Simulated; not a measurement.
## A plane-wave run on BaSiAsH

input.yaml

```yaml
crystal:
  lattice:
    - [4.393112, 0.0, 0.0]
    - [-2.196556, 3.804546, 0.0]
    - [0.0, 0.0, 5.105222]
  atoms:
    - { symbol: Ba, position: [0.0, 0.0, 0.0] }
    - { symbol: Si, position: [0.6667, 0.3333, 0.5509] }
    - { symbol: H, position: [0.6667, 0.3333, 0.8737] }
    - { symbol: As, position: [0.3333, 0.6667, 0.4424] }
  symmetry: { tolerance: 0.0003 }
kpoints:
  mp_grid: { grid: [7, 7, 5], shift: [0, 0, 0] }
  band_path:
    path:
      - [0.0, 0.0, 0.0]
      - [0.5, -4.0e-08, 0.0]
      - [0.33333333, 0.33333329, 0.0]
      - [0.0, 0.0, 0.0]
      - [0.0, 0.0, 0.5]
      - [0.5, -4.0e-08, 0.5]
      - [0.33333333, 0.33333329, 0.5]
      - [0.0, 0.0, 0.5]
      - [0.5, -4.0e-08, 0.5]
      - [0.5, -4.0e-08, 0.0]
      - [0.33333333, 0.33333329, 0.5]
    npoints: 6
magnetization:
  spin_polarized: false
scf:
  occupations: { method: gaussian, width: 0.0121 }
  lower_state_search: "off"
  max_iter: 200
hamiltonian:
  pseudopotentials: { kind: paw }
  xc: r2scan
basis:
  ecutwfc: 500
  fft_grid_basis: typed
output:
  forces: true
  stress: true
  eigenvalues: true
  bader: true
  populations: true
  elf: true
  write_potential: true
  volumetric_format: npy
  dos:
    e_range: [-12, 8]
    de: 0.05
    projected: { site_lists: { As: [As], Ba: [Ba], H: [H], Si: [Si] } }
checkpoint:
  read: saved_state
```

The saved state is an earlier solution for the same cell, perhaps on another mesh. 

Parts of the output:

```
SCF iter   1: F=-11485.5526 eV  Δρ=3.47e-3  dr2=3.84e-2  dr2_τ=1.96e-4
SCF iter   2: F=-11485.5673 eV  Δρ=1.62e-3  dr2=7.31e-3  dr2_τ=5.66e-5
SCF iter   3: F=-11485.5697 eV  Δρ=5.45e-4  dr2=5.23e-4  dr2_τ=5.53e-6
SCF iter   4: F=-11485.5698 eV  Δρ=2.51e-4  dr2=1.02e-4  dr2_τ=8.15e-7
SCF iter   5: F=-11485.5698 eV  Δρ=5.86e-5  dr2=3.31e-6  dr2_τ=7.92e-8
SCF iter   6: F=-11485.5698 eV  Δρ=1.48e-5  dr2=2.90e-7  dr2_τ=4.08e-9
SCF iter   7: F=-11485.5698 eV  Δρ=3.86e-6  dr2=2.23e-8  dr2_τ=2.70e-10
Free energy (F): -11485.5698 eV
Harris-Foulkes:  -11485.5698 eV  (|F-HF|=7.49e-10)
Internal energy: -11485.5696 eV  (E = F + TS)
E sigma→0 (E₀):  -11485.5697 eV
Entropy (-TS):   -0.0002 eV (-0.050 meV/atom)
Fermi energy:    9.6635 eV
--- Per-component energies (eV) ---
  E_band       = -299.1664
  E_kinetic    = 325.9714
  E_local      = -2403.2342  (includes V_loc(G=0)·N_el)
  E_nonlocal   = -588.2515
  E_hartree    = 1232.3573
  E_xc         = -292.7897
  E_vxc        = -295.7032  (∫ρ·V_xc dr)
  E_paw        = -7618.2273  (= ΣΔE_a)
  E_vpaw       = 183.0655  (= ΣTr[D̂ρ^β])
  E_aug_tail   = -0.0004  (compensation charges beyond the density's cutoff)
  E_vtau       = 14.2710  (kinetic-family band-sum trace: ∫τ·v_τ [+ j·A + Jᵃ·Aᵃ] dr)
  E_ewald      = -2139.9317
  E_core_change = -1.4634  (= ΣΔE_core)
  E_smearing   = -0.0002  (= −TS)
--- Stress (GPa, compression-positive) ---
        4.1284       0.0000       0.0000
        0.0000       4.1284       0.0000
        0.0000       0.0000      -5.5887
  P = ⅓ Tr σ = 0.8894 GPa (8.894 kbar)
--- Löwdin populations: 4 sites ---
  site symbol       q [e]
     0     Ba      8.2647
     1     Si      4.3056
     2      H      1.2837
     3     As     15.6469
  spilling = 0.0166 (of n_electrons = 30.0000)
--- Bader charges: 4 sites ---
  site symbol  charge [e]  shift [e]
     0     Ba      1.2928     0.0000
     1     Si      0.3759     0.0033
     2      H     -0.7397     0.0051
     3     As     -0.9289     0.0018
```

Total energies depend on the potentials used, so only differences within one code and one set of settings carry meaning.

Origin: a known structure type with other elements, at an estimated volume, so it need not be a known compound. Caveats: atoms or cell far from equilibrium.

Cost: the run behind this (4 atoms in its input) took 56 s on one thread (processor not recorded). The program was a development build.
